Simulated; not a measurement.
**Structure relaxation of BiP₂**

The calculation used DFT PBE, scalar-relativistic, plane waves, PAW.

The start is a random cell of BiP₂ with space group Pmc2_1 (No. 26), drawn with lower limits on the distances.

The final relaxation ran on this input, with the default PAW datasets:

```yaml
crystal:
  lattice:
    - [5.1258020591, 0.0, 0.0]
    - [0.0, 5.4868209217, 0.0]
    - [0.0, 0.0, 6.3870304655]
  atoms:
    - { symbol: Bi, position: [0.75, 0.0, 0.3495659081] }
    - { symbol: Bi, position: [0.25, 0.0, 0.6504340919] }
    - { symbol: P, position: [0.75, 0.3045558735, 0.0100416116] }
    - { symbol: P, position: [0.75, 0.6954441265, 0.0100416116] }
    - { symbol: P, position: [0.25, 0.3045558735, 0.9899583884] }
    - { symbol: P, position: [0.25, 0.6954441265, 0.9899583884] }
basis:
  ecutwfc: 420
kpoints:
  mp_grid: { grid: [8, 8, 6] }
hamiltonian:
  xc: pbe
scf:
  occupations: { method: gaussian, width: 0.1 }
output:
  forces: true
  stress: true
  eigenvalues: true
relax:
  adjacent_minimum: "off"
  f_tol: 0.01
  max_steps: 80
  cell: { stress_tol: 0.05 }
```

Launched as:

```bash
dft run input.yaml --threads 1 --pin off --max-ram 2560MiB --backend cpu --events-out ev --progress --plain --runs-dir out
```

The run took 6 min on 1 thread of Arm Neoverse V1, on a shared host, peak memory 0.7 GiB.

End of the output:

```
SCF converged after 7 iterations
Free energy (F): -27813.998704 eV
Harris-Foulkes:  -27813.998704 eV  (|F-HF|=5.09e-11)
Internal energy: -27813.986004 eV  (E = F + TS)
E sigma→0 (E₀):  -27813.992354 eV
Entropy (-TS):   -0.012699 eV (-2.117 meV/atom)
Fermi energy:    6.033486 eV
--- Per-component energies (eV) ---
  E_band       = -339.236946
  E_kinetic    = 880.137688
  E_local      = -4312.594059  (includes V_loc(G=0)·N_el)
  E_nonlocal   = 1254.616390
  E_hartree    = 1483.586648
  E_xc         = -545.201704
  E_vxc        = -527.011535  (∫ρ·V_xc dr)
  E_paw        = -23603.012560  (= ΣΔE_a)
  E_vpaw       = -601.558026  (= ΣTr[D̂ρ^β])
  E_aug_tail   = -0.000847  (compensation charges beyond the density's cutoff)
  E_ewald      = -2971.517561
  E_smearing   = -0.012699  (= −TS)
  E_closure    =  0.000000  (closes the sum)
  Σ components = -27813.998704   (vs F -27813.998704, Δ=0.00e0)
--- Forces (eV/Å), atoms counted from 1 ---
  atom   1  Bi     0.00000000     0.00000000     0.00139315
  atom   2  Bi     0.00000000     0.00000000    -0.00139315
  atom   3  P      0.00000000    -0.00036529    -0.00109281
  atom   4  P      0.00000000     0.00036529    -0.00109281
  atom   5  P      0.00000000    -0.00036529     0.00109281
  atom   6  P      0.00000000     0.00036529     0.00109281
  max |Σ_I F_I| component: 6.94e-18 eV/Å
--- Stress (GPa, compression-positive) ---
       -0.014273       0.000000       0.000000
        0.000000       0.025746       0.000000
        0.000000       0.000000       0.047441
  P = ⅓ Tr σ = 0.0196 GPa (0.196 kbar)
--- Relaxed structure (7 steps of the walk, 7 accepted, 1 SCFs on fresh bases) ---
  F+E_penalty+E_count = -27813.99870380 eV   max|allowed force component| = 1.393e-3 eV/Å   (the final SCF, on the basis selected at the relaxed cell)
  cell:  # Å, volume = 185.0952 Å³
    - [4.952503, 0.0, 0.0]
    - [0.0, 5.456795, 0.0]
    - [0.0, 0.0, 6.849089]
  atoms:
    - { symbol: Bi, position: [0.75, 0.000000, 0.349042] }
    - { symbol: Bi, position: [0.25, 0.000000, 0.650958] }
    - { symbol: P, position: [0.75, 0.301476, 0.027209] }
    - { symbol: P, position: [0.75, 0.698524, 0.027209] }
    - { symbol: P, position: [0.25, 0.301476, 0.972791] }
    - { symbol: P, position: [0.25, 0.698524, 0.972791] }
```

Total energies depend on the potentials used, so only differences within one code and one set of settings carry meaning.

The result has space group Pmma (No. 51). Bi is coordinated by 2 P at 2.75 Å and 2 Bi at 3.23 Å; P is coordinated by 1 P at 2.17 Å, 2 P at 2.50 Å and 1 Bi at 2.75 Å.

Against the elements it lies at 0.30 eV/atom. Energies over the elements count from the elements' standard structures at the same level, with no empirical corrections.

The k mesh leaves about 4 meV/atom of noise in metals. Spin–orbit coupling is left out.

A structure relaxed within its symmetry needn't be a true minimum.